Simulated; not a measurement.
**La3Tl (antiAuCu3): zero-pressure volume and bulk modulus with r²SCAN + D4**

Aim: take the cell of La3Tl (antiAuCu3) to zero pressure with r²SCAN + D4, then fit an equation of state.

Program: an electronic-structure code. Level of theory: DFT r²SCAN + D4, scalar-relativistic, plane waves, PAW. These are calculated values, not measurements.

## 1. Starting point

It takes space group Pm-3m (No. 221, cubic). The conventional cell has a = 5.060 Å, b = 5.060 Å, c = 5.060 Å, α = 90.00°, β = 90.00°, γ = 90.00°. La (site symmetry 4/mmm) has 8 La at 3.58 Å and 4 Tl at 3.58 Å as nearest neighbours. Tl (site symmetry m-3m) is surrounded by 12 La at 3.58 Å.

As a file:

```xyz
4
Lattice="5.0600 0.0000 0.0000 0.0000 5.0600 0.0000 0.0000 0.0000 5.0600" Properties=species:S:1:pos:R:3 pbc="T T T"
La    0.0000    2.5300    2.5300
La    2.5300    2.5300    0.0000
La    2.5300    0.0000    2.5300
Tl    0.0000    0.0000    0.0000
```

An earlier run on this cell at PBE gave 0.42 GPa at 32.389 Å³/atom (6×6×6 mesh), metallic.

## 2. At the given cell

The input, input.yaml:

```yaml
crystal:
  lattice:
    - [5.0600023955, 0.0, 0.0]
    - [0.0, 5.0600023955, 0.0]
    - [0.0, 0.0, 5.0600023955]
  atoms:
    - { symbol: La, position: [0.0, 0.5, 0.5] }
    - { symbol: La, position: [0.5, 0.5, 0.0] }
    - { symbol: La, position: [0.5, 0.0, 0.5] }
    - { symbol: Tl, position: [0.0, 0.0, 0.0] }
basis:
  ecutwfc: 500
  ecutrho_ratio: 4
kpoints:
  mp_grid: { grid: [6, 6, 6] }
hamiltonian:
  xc: r2scan
  dispersion: d4
scf:
  occupations: { method: gaussian, width: 0.05 }
output:
  forces: true
  stress: true
  eigenvalues: true
```

The run is started by

```bash
$ dft run input.yaml --threads 4 --pin off --max-ram 6144MiB --backend cpu --events-out ev --progress --plain --runs-dir out
```

The log of the run, cut to the lines that bear on the results:

```text
Warning: RAYON_NUM_THREADS=4 ignored (pool sized by the plan → 4); use --threads N
[...]
Pseudopotentials: kind: paw
Pseudopotential: La, paw, valence charge 11, recommended cutoff 500 eV (meta_gga), La.paw
Pseudopotential: Tl, paw, valence charge 13, recommended cutoff 500 eV (meta_gga), Tl.paw
Functional definition: r2SCAN
[...]
Crystal: 4 atoms, lattice volume = 129.554 Å³
Basis set: ecut = 500 eV, 3287 PW (Γ), exchange–correlation on 160×160×160 points (64 copies of the dense FFT grid, shifted against one another)
Bands: 28, of which v1, the nominal top of the filled ones, is band 23 counted from 1 (22 counted from 0)
Symmetry: 48 space group operations
Space group: Pm-3m (ITA 221), of the structure as read, at distance tolerance 5.1e-5 Å
k-points: 20 of 216
[...]
SCF iter   1: F=—  HF=-30254.075870 eV  |F-HF|=—  |Δ(HF+E_count)|=         —  Δρ=9.68e-3  dr2=1.77e-1  dr2_τ=2.78e-2  ethr=1.77e-3  ⟨swp⟩=5.5  Hψ=2785  notcnv=0
[...]
SCF iter   9: F=-30254.268208 eV  HF=-30254.268208 eV  |F-HF|=5.49e-10  |Δ(HF+E_count)|=   4.99e-9  Δρ=1.11e-6  dr2=1.66e-9  dr2_τ=1.11e-10  ethr=2.17e-10  ⟨swp⟩=8.1  Hψ=2671  notcnv=0
[...]
SCF converged after 9 iterations
Free energy (F): -30254.268208 eV
[...]
E sigma→0 (E₀):  -30254.263691 eV
Entropy (-TS):   -0.009033 eV (-2.258 meV/atom)
Fermi energy:    11.963538 eV
[...]
--- Forces (eV/Å), atoms counted from 1 ---
  atom   1  La     0.00000000    -0.00000000    -0.00000000
  atom   2  La     0.00000000     0.00000000     0.00000000
  atom   3  La    -0.00000000    -0.00000000     0.00000000
  atom   4  Tl    -0.00000000     0.00000000     0.00000000
[...]
--- Stress (GPa, compression-positive) ---
       -0.262520       0.000000      -0.000000
        0.000000      -0.262520       0.000000
       -0.000000       0.000000      -0.262520
  P = ⅓ Tr σ = -0.2625 GPa (-2.625 kbar)
--- Band table (eV; the first three rows and the last of 20) ---
  k-point 0: bands = ["-22.1452", "-21.7927", "-21.7927", "-6.0120", "-6.0120", "-6.0120", "-5.1074", "-5.1074", "-5.1074", "-4.6547", "-4.6547", "-4.6547", "0.5450", "0.5450", "0.5450", "0.5528", "0.5528", "4.7435", "9.0664", "11.0995", "11.0995", "11.0995", "11.2508", "11.2508", [...]
[...]
```

Run time: 4.6 s. Hardware: 4 threads of Intel Xeon Platinum 8259CL at 2.50GHz (Skylake/Cascade Lake), shared host; peak memory 0.81 GiB.

Read off: volume 32.389 Å³/atom, pressure -0.26 GPa, a metal on this mesh.

## 3. Stepping to 32.259 Å³/atom

Changes to input.yaml since step 2:

```diff
@@ -2,5 +2,5 @@
   lattice:
-    - [5.0600023955, 0.0, 0.0]
-    - [0.0, 5.0600023955, 0.0]
-    - [0.0, 0.0, 5.0600023955]
+    - [5.05324671, 0.0, 0.0]
+    - [0.0, 5.05324671, 0.0]
+    - [0.0, 0.0, 5.05324671]
   atoms:
```

The run is started by

```bash
$ dft run input.yaml --threads 4 --pin off --max-ram 6144MiB --backend cpu --events-out ev --progress --plain --runs-dir out
```

The log of the run, cut to the lines that bear on the results:

```text
Warning: RAYON_NUM_THREADS=4 ignored (pool sized by the plan → 4); use --threads N
[...]
Pseudopotentials: kind: paw
Pseudopotential: La, paw, valence charge 11, recommended cutoff 500 eV (meta_gga), La.paw
Pseudopotential: Tl, paw, valence charge 13, recommended cutoff 500 eV (meta_gga), Tl.paw
Functional definition: r2SCAN
[...]
Crystal: 4 atoms, lattice volume = 129.036 Å³
Basis set: ecut = 500 eV, 3239 PW (Γ), exchange–correlation on 160×160×160 points (64 copies of the dense FFT grid, shifted against one another)
Bands: 28, of which v1, the nominal top of the filled ones, is band 23 counted from 1 (22 counted from 0)
Symmetry: 48 space group operations
Space group: Pm-3m (ITA 221), of the structure as read, at distance tolerance 5.1e-5 Å
k-points: 20 of 216
[...]
SCF iter   1: F=—  HF=-30254.074616 eV  |F-HF|=—  |Δ(HF+E_count)|=         —  Δρ=9.71e-3  dr2=1.77e-1  dr2_τ=2.80e-2  ethr=1.77e-3  ⟨swp⟩=5.5  Hψ=2792  notcnv=0
[...]
SCF iter   8: F=-30254.268796 eV  HF=-30254.268796 eV  |F-HF|=2.01e-8  |Δ(HF+E_count)|=   1.03e-7  Δρ=5.64e-6  dr2=8.89e-8  dr2_τ=4.02e-10  ethr=2.17e-10  ⟨swp⟩=7.7  Hψ=2989  notcnv=0
[...]
SCF converged after 8 iterations
Free energy (F): -30254.268796 eV
[...]
E sigma→0 (E₀):  -30254.264308 eV
Entropy (-TS):   -0.008977 eV (-2.244 meV/atom)
Fermi energy:    12.019229 eV
[...]
--- Forces (eV/Å), atoms counted from 1 ---
  atom   1  La     0.00000000     0.00000000     0.00000000
  atom   2  La     0.00000000    -0.00000000    -0.00000000
  atom   3  La     0.00000000    -0.00000000    -0.00000000
  atom   4  Tl    -0.00000000     0.00000000     0.00000000
[...]
--- Stress (GPa, compression-positive) ---
       -0.099212       0.000000       0.000000
        0.000000      -0.099212       0.000000
       -0.000000       0.000000      -0.099212
  P = ⅓ Tr σ = -0.0992 GPa (-0.992 kbar)
--- Band table (eV; the first three rows and the last of 20) ---
[... band rows left out ...]
[...]
```

Run time: 4.7 s. Hardware: 4 threads of Intel Xeon Platinum 8259CL at 2.50GHz (Skylake/Cascade Lake), shared host; peak memory 0.82 GiB.

Result: volume 32.259 Å³/atom, pressure -0.10 GPa, metallic.

## 4. Stepping to 32.182 Å³/atom

Changes to input.yaml since step 3:

```diff
@@ -2,5 +2,5 @@
   lattice:
-    - [5.05324671, 0.0, 0.0]
-    - [0.0, 5.05324671, 0.0]
-    - [0.0, 0.0, 5.05324671]
+    - [5.0492055625, 0.0, 0.0]
+    - [0.0, 5.0492055625, 0.0]
+    - [0.0, 0.0, 5.0492055625]
   atoms:
```

The run is started by

```bash
$ dft run input.yaml --threads 4 --pin off --max-ram 6144MiB --backend cpu --events-out ev --progress --plain --runs-dir out
```

The log of the run, cut to the lines that bear on the results:

```text
Warning: RAYON_NUM_THREADS=4 ignored (pool sized by the plan → 4); use --threads N
[...]
Pseudopotentials: kind: paw
Pseudopotential: La, paw, valence charge 11, recommended cutoff 500 eV (meta_gga), La.paw
Pseudopotential: Tl, paw, valence charge 13, recommended cutoff 500 eV (meta_gga), Tl.paw
Functional definition: r2SCAN
[...]
Crystal: 4 atoms, lattice volume = 128.727 Å³
Basis set: ecut = 500 eV, 3239 PW (Γ), exchange–correlation on 160×160×160 points (64 copies of the dense FFT grid, shifted against one another)
Bands: 28, of which v1, the nominal top of the filled ones, is band 23 counted from 1 (22 counted from 0)
Symmetry: 48 space group operations
Space group: Pm-3m (ITA 221), of the structure as read, at distance tolerance 5.0e-5 Å
k-points: 20 of 216
[...]
SCF iter   1: F=—  HF=-30254.073643 eV  |F-HF|=—  |Δ(HF+E_count)|=         —  Δρ=9.72e-3  dr2=1.76e-1  dr2_τ=2.81e-2  ethr=1.77e-3  ⟨swp⟩=5.5  Hψ=2787  notcnv=0
[...]
SCF iter   8: F=-30254.268891 eV  HF=-30254.268891 eV  |F-HF|=1.72e-8  |Δ(HF+E_count)|=   1.02e-7  Δρ=5.43e-6  dr2=8.09e-8  dr2_τ=3.65e-10  ethr=2.17e-10  ⟨swp⟩=7.4  Hψ=2973  notcnv=0
[...]
SCF converged after 8 iterations
Free energy (F): -30254.268891 eV
[...]
E sigma→0 (E₀):  -30254.264417 eV
Entropy (-TS):   -0.008948 eV (-2.237 meV/atom)
Fermi energy:    12.052699 eV
[...]
--- Forces (eV/Å), atoms counted from 1 ---
  atom   1  La     0.00000000     0.00000000     0.00000000
  atom   2  La     0.00000000    -0.00000000     0.00000000
  atom   3  La     0.00000000    -0.00000000     0.00000000
  atom   4  Tl    -0.00000000    -0.00000000    -0.00000000
[...]
--- Stress (GPa, compression-positive) ---
        0.000023      -0.000000       0.000000
        0.000000       0.000023       0.000000
        0.000000       0.000000       0.000023
  P = ⅓ Tr σ = 0.0000 GPa (0.000 kbar)
--- Band table (eV; the first three rows and the last of 20) ---
[... band rows left out ...]
[...]
```

Run time: 4.8 s. Hardware: 4 threads of Intel Xeon Platinum 8259CL at 2.50GHz (Skylake/Cascade Lake), shared host; peak memory 0.81 GiB.

Read off: volume 32.182 Å³/atom, pressure 0.00 GPa, a metal on this mesh.

## 5. Volume × 0.98 of the new zero

Changes to input.yaml since step 4:

```diff
@@ -2,5 +2,5 @@
   lattice:
-    - [5.0492055625, 0.0, 0.0]
-    - [0.0, 5.0492055625, 0.0]
-    - [0.0, 0.0, 5.0492055625]
+    - [5.0153172558, 0.0, 0.0]
+    - [0.0, 5.0153172558, 0.0]
+    - [0.0, 0.0, 5.0153172558]
   atoms:
```

The run is started by

```bash
$ dft run input.yaml --threads 4 --pin off --max-ram 6144MiB --backend cpu --events-out ev --progress --plain --runs-dir out
```

The log of the run, cut to the lines that bear on the results:

```text
Warning: RAYON_NUM_THREADS=4 ignored (pool sized by the plan → 4); use --threads N
[...]
Pseudopotentials: kind: paw
Pseudopotential: La, paw, valence charge 11, recommended cutoff 500 eV (meta_gga), La.paw
Pseudopotential: Tl, paw, valence charge 13, recommended cutoff 500 eV (meta_gga), Tl.paw
Functional definition: r2SCAN
[...]
Crystal: 4 atoms, lattice volume = 126.152 Å³
Basis set: ecut = 500 eV, 3191 PW (Γ), exchange–correlation on 160×160×160 points (64 copies of the dense FFT grid, shifted against one another)
Bands: 28, of which v1, the nominal top of the filled ones, is band 23 counted from 1 (22 counted from 0)
Symmetry: 48 space group operations
Space group: Pm-3m (ITA 221), of the structure as read, at distance tolerance 5.0e-5 Å
k-points: 20 of 216
[...]
SCF iter   1: F=—  HF=-30254.057652 eV  |F-HF|=—  |Δ(HF+E_count)|=         —  Δρ=9.84e-3  dr2=1.75e-1  dr2_τ=2.93e-2  ethr=1.77e-3  ⟨swp⟩=5.5  Hψ=2768  notcnv=0
[...]
SCF iter   8: F=-30254.261998 eV  HF=-30254.261998 eV  |F-HF|=3.64e-12  |Δ(HF+E_count)|=   9.26e-8  Δρ=3.90e-6  dr2=2.79e-8  dr2_τ=1.84e-9  ethr=2.17e-10  ⟨swp⟩=7.5  Hψ=3011  notcnv=0
[...]
SCF converged after 8 iterations
Free energy (F): -30254.261998 eV
[...]
E sigma→0 (E₀):  -30254.257595 eV
Entropy (-TS):   -0.008805 eV (-2.201 meV/atom)
Fermi energy:    12.338117 eV
[...]
--- Forces (eV/Å), atoms counted from 1 ---
  atom   1  La     0.00000000    -0.00000000    -0.00000000
  atom   2  La     0.00000000     0.00000000    -0.00000000
  atom   3  La     0.00000000    -0.00000000     0.00000000
  atom   4  Tl    -0.00000000     0.00000000     0.00000000
[...]
--- Stress (GPa, compression-positive) ---
        0.871943       0.000000      -0.000000
        0.000000       0.871943       0.000000
        0.000000       0.000000       0.871943
  P = ⅓ Tr σ = 0.8719 GPa (8.719 kbar)
--- Band table (eV; the first three rows and the last of 20) ---
[... band rows left out ...]
[...]
```

It took 4.6 s on 4 threads of Intel Xeon Platinum 8259CL at 2.50GHz (Skylake/Cascade Lake), shared host; peak memory 0.83 GiB.

In short: volume 31.538 Å³/atom, pressure 0.87 GPa, a metal on this mesh.

## 6. Volume × 1.02 of the new zero

Changes to input.yaml since step 5:

```diff
@@ -2,5 +2,5 @@
   lattice:
-    - [5.0153172558, 0.0, 0.0]
-    - [0.0, 5.0153172558, 0.0]
-    - [0.0, 0.0, 5.0153172558]
+    - [5.0826449844, 0.0, 0.0]
+    - [0.0, 5.0826449844, 0.0]
+    - [0.0, 0.0, 5.0826449844]
   atoms:
```

The run is started by

```bash
$ dft run input.yaml --threads 4 --pin off --max-ram 6144MiB --backend cpu --events-out ev --progress --plain --runs-dir out
```

The log of the run, cut to the lines that bear on the results:

```text
Warning: RAYON_NUM_THREADS=4 ignored (pool sized by the plan → 4); use --threads N
[...]
Pseudopotentials: kind: paw
Pseudopotential: La, paw, valence charge 11, recommended cutoff 500 eV (meta_gga), La.paw
Pseudopotential: Tl, paw, valence charge 13, recommended cutoff 500 eV (meta_gga), Tl.paw
Functional definition: r2SCAN
[...]
Crystal: 4 atoms, lattice volume = 131.301 Å³
Basis set: ecut = 500 eV, 3287 PW (Γ), exchange–correlation on 160×160×160 points (64 copies of the dense FFT grid, shifted against one another)
Bands: 28, of which v1, the nominal top of the filled ones, is band 23 counted from 1 (22 counted from 0)
Symmetry: 48 space group operations
Space group: Pm-3m (ITA 221), of the structure as read, at distance tolerance 5.1e-5 Å
k-points: 20 of 216
[...]
SCF iter   1: F=—  HF=-30254.076122 eV  |F-HF|=—  |Δ(HF+E_count)|=         —  Δρ=9.60e-3  dr2=1.77e-1  dr2_τ=2.71e-2  ethr=1.77e-3  ⟨swp⟩=5.7  Hψ=2779  notcnv=0
[...]
SCF iter   8: F=-30254.262445 eV  HF=-30254.262445 eV  |F-HF|=1.82e-8  |Δ(HF+E_count)|=   1.03e-7  Δρ=5.54e-6  dr2=8.70e-8  dr2_τ=3.90e-10  ethr=2.17e-10  ⟨swp⟩=7.8  Hψ=2961  notcnv=0
[...]
SCF converged after 8 iterations
Free energy (F): -30254.262445 eV
[...]
E sigma→0 (E₀):  -30254.257808 eV
Entropy (-TS):   -0.009272 eV (-2.318 meV/atom)
Fermi energy:    11.779147 eV
[...]
--- Forces (eV/Å), atoms counted from 1 ---
  atom   1  La     0.00000000     0.00000000     0.00000000
  atom   2  La    -0.00000000     0.00000000     0.00000000
  atom   3  La    -0.00000000    -0.00000000    -0.00000000
  atom   4  Tl    -0.00000000    -0.00000000    -0.00000000
[...]
--- Stress (GPa, compression-positive) ---
       -0.790950       0.000000      -0.000000
        0.000000      -0.790950       0.000000
        0.000000       0.000000      -0.790950
  P = ⅓ Tr σ = -0.7910 GPa (-7.910 kbar)
--- Band table (eV; the first three rows and the last of 20) ---
[... band rows left out ...]
[...]
```

It took 4.6 s on 4 threads of Intel Xeon Platinum 8259CL at 2.50GHz (Skylake/Cascade Lake), shared host; peak memory 0.8 GiB.

In short: volume 32.825 Å³/atom, pressure -0.79 GPa, no gap.

## 7. Volume × 0.96 of the new zero

Changes to input.yaml since step 6:

```diff
@@ -2,5 +2,5 @@
   lattice:
-    - [5.0826449844, 0.0, 0.0]
-    - [0.0, 5.0826449844, 0.0]
-    - [0.0, 0.0, 5.0826449844]
+    - [4.9809646896, 0.0, 0.0]
+    - [0.0, 4.9809646896, 0.0]
+    - [0.0, 0.0, 4.9809646896]
   atoms:
```

The run is started by

```bash
$ dft run input.yaml --threads 4 --pin off --max-ram 6144MiB --backend cpu --events-out ev --progress --plain --runs-dir out
```

The log of the run, cut to the lines that bear on the results:

```text
Warning: RAYON_NUM_THREADS=4 ignored (pool sized by the plan → 4); use --threads N
[...]
Pseudopotentials: kind: paw
Pseudopotential: La, paw, valence charge 11, recommended cutoff 500 eV (meta_gga), La.paw
Pseudopotential: Tl, paw, valence charge 13, recommended cutoff 500 eV (meta_gga), Tl.paw
Functional definition: r2SCAN
[...]
Crystal: 4 atoms, lattice volume = 123.578 Å³
Basis set: ecut = 500 eV, 3119 PW (Γ), exchange–correlation on 160×160×160 points (64 copies of the dense FFT grid, shifted against one another)
Bands: 28, of which v1, the nominal top of the filled ones, is band 23 counted from 1 (22 counted from 0)
Symmetry: 48 space group operations
Space group: Pm-3m (ITA 221), of the structure as read, at distance tolerance 5.0e-5 Å
k-points: 20 of 216
[...]
SCF iter   1: F=—  HF=-30254.026717 eV  |F-HF|=—  |Δ(HF+E_count)|=         —  Δρ=9.95e-3  dr2=1.73e-1  dr2_τ=3.05e-2  ethr=1.77e-3  ⟨swp⟩=5.7  Hψ=2780  notcnv=0
[...]
SCF iter   9: F=-30254.240405 eV  HF=-30254.240405 eV  |F-HF|=7.46e-10  |Δ(HF+E_count)|=   7.11e-9  Δρ=1.30e-6  dr2=2.77e-9  dr2_τ=2.44e-11  ethr=2.17e-10  ⟨swp⟩=8.1  Hψ=2673  notcnv=0
[...]
SCF converged after 9 iterations
Free energy (F): -30254.240405 eV
[...]
E sigma→0 (E₀):  -30254.236019 eV
Entropy (-TS):   -0.008772 eV (-2.193 meV/atom)
Fermi energy:    12.636293 eV
[...]
--- Forces (eV/Å), atoms counted from 1 ---
  atom   1  La     0.00000000     0.00000000     0.00000000
  atom   2  La     0.00000000    -0.00000000    -0.00000000
  atom   3  La     0.00000000    -0.00000000     0.00000000
  atom   4  Tl    -0.00000000     0.00000000    -0.00000000
[...]
--- Stress (GPa, compression-positive) ---
        1.831056       0.000000       0.000000
        0.000000       1.831056       0.000000
       -0.000000       0.000000       1.831056
  P = ⅓ Tr σ = 1.8311 GPa (18.311 kbar)
--- Band table (eV; the first three rows and the last of 20) ---
[... band rows left out ...]
[...]
```

It took 4.8 s on 4 threads of Intel Xeon Platinum 8259CL at 2.50GHz (Skylake/Cascade Lake), shared host; peak memory 0.83 GiB.

Result: volume 30.894 Å³/atom, pressure 1.83 GPa, no gap.

## 8. Volume × 1.04 of the new zero

Changes to input.yaml since step 7:

```diff
@@ -2,5 +2,5 @@
   lattice:
-    - [4.9809646896, 0.0, 0.0]
-    - [0.0, 4.9809646896, 0.0]
-    - [0.0, 0.0, 4.9809646896]
+    - [5.1156500975, 0.0, 0.0]
+    - [0.0, 5.1156500975, 0.0]
+    - [0.0, 0.0, 5.1156500975]
   atoms:
```

The run is started by

```bash
$ dft run input.yaml --threads 4 --pin off --max-ram 6144MiB --backend cpu --events-out ev --progress --plain --runs-dir out
```

The log of the run, cut to the lines that bear on the results:

```text
Warning: RAYON_NUM_THREADS=4 ignored (pool sized by the plan → 4); use --threads N
[...]
Pseudopotentials: kind: paw
Pseudopotential: La, paw, valence charge 11, recommended cutoff 500 eV (meta_gga), La.paw
Pseudopotential: Tl, paw, valence charge 13, recommended cutoff 500 eV (meta_gga), Tl.paw
Functional definition: r2SCAN
[...]
Crystal: 4 atoms, lattice volume = 133.876 Å³
Basis set: ecut = 500 eV, 3407 PW (Γ), exchange–correlation on 160×160×160 points (64 copies of the dense FFT grid, shifted against one another)
Bands: 28, of which v1, the nominal top of the filled ones, is band 23 counted from 1 (22 counted from 0)
Symmetry: 48 space group operations
Space group: Pm-3m (ITA 221), of the structure as read, at distance tolerance 5.1e-5 Å
k-points: 20 of 216
[...]
SCF iter   1: F=—  HF=-30254.065984 eV  |F-HF|=—  |Δ(HF+E_count)|=         —  Δρ=9.47e-3  dr2=1.76e-1  dr2_τ=2.61e-2  ethr=1.77e-3  ⟨swp⟩=5.7  Hψ=2791  notcnv=0
[...]
SCF iter   9: F=-30254.243890 eV  HF=-30254.243890 eV  |F-HF|=5.97e-10  |Δ(HF+E_count)|=   6.50e-9  Δρ=1.43e-6  dr2=3.71e-9  dr2_τ=1.03e-10  ethr=2.17e-10  ⟨swp⟩=8.4  Hψ=2682  notcnv=0
[...]
SCF converged after 9 iterations
Free energy (F): -30254.243890 eV
[...]
E sigma→0 (E₀):  -30254.239032 eV
Entropy (-TS):   -0.009716 eV (-2.429 meV/atom)
Fermi energy:    11.516215 eV
[...]
--- Forces (eV/Å), atoms counted from 1 ---
  atom   1  La     0.00000000     0.00000000    -0.00000000
  atom   2  La     0.00000000    -0.00000000     0.00000000
  atom   3  La     0.00000000    -0.00000000     0.00000000
  atom   4  Tl    -0.00000000     0.00000000     0.00000000
[...]
--- Stress (GPa, compression-positive) ---
       -1.505301      -0.000000       0.000000
       -0.000000      -1.505301       0.000000
        0.000000       0.000000      -1.505301
  P = ⅓ Tr σ = -1.5053 GPa (-15.053 kbar)
--- Band table (eV; the first three rows and the last of 20) ---
[... band rows left out ...]
[...]
```

Run time: 4.7 s. Hardware: 4 threads of Intel Xeon Platinum 8259CL at 2.50GHz (Skylake/Cascade Lake), shared host; peak memory 0.8 GiB.

This gives: volume 33.469 Å³/atom, pressure -1.51 GPa, a metal on this mesh.

## 9. Energy and pressure against volume

Energies have the smearing extrapolated to zero and count from the lowest point.

```csv
volume (Å³/atom),energy (meV/atom),pressure (GPa)
30.894,7.10,1.83
31.538,1.71,0.87
32.182,0.00,0.00
32.825,1.65,-0.79
33.469,6.35,-1.51
```

volume (Å³/atom), energy (meV/atom) and a bar:
```
    30.89        7.1 ##############################
    31.54        1.7 #######
    32.18        0.0 
    32.83        1.7 #######
    33.47        6.3 ###########################
```

## 10. What came out

```
         quantity           value
               V0  32.177 Å³/atom
               B0          42 GPa
  gap on the mesh    none (metal)
dispersion energy    -98 meV/atom
      time in all            33 s
```

r²SCAN + D4 puts the minimum at 32.18 Å³/atom, -0.7 % from the cell given, which stood at 0.4 GPa under PBE, with a bulk modulus of 42 GPa. Spin–orbit coupling is left out, though the cell holds Tl; in elements this heavy it can shift levels and gaps by tenths of an eV.
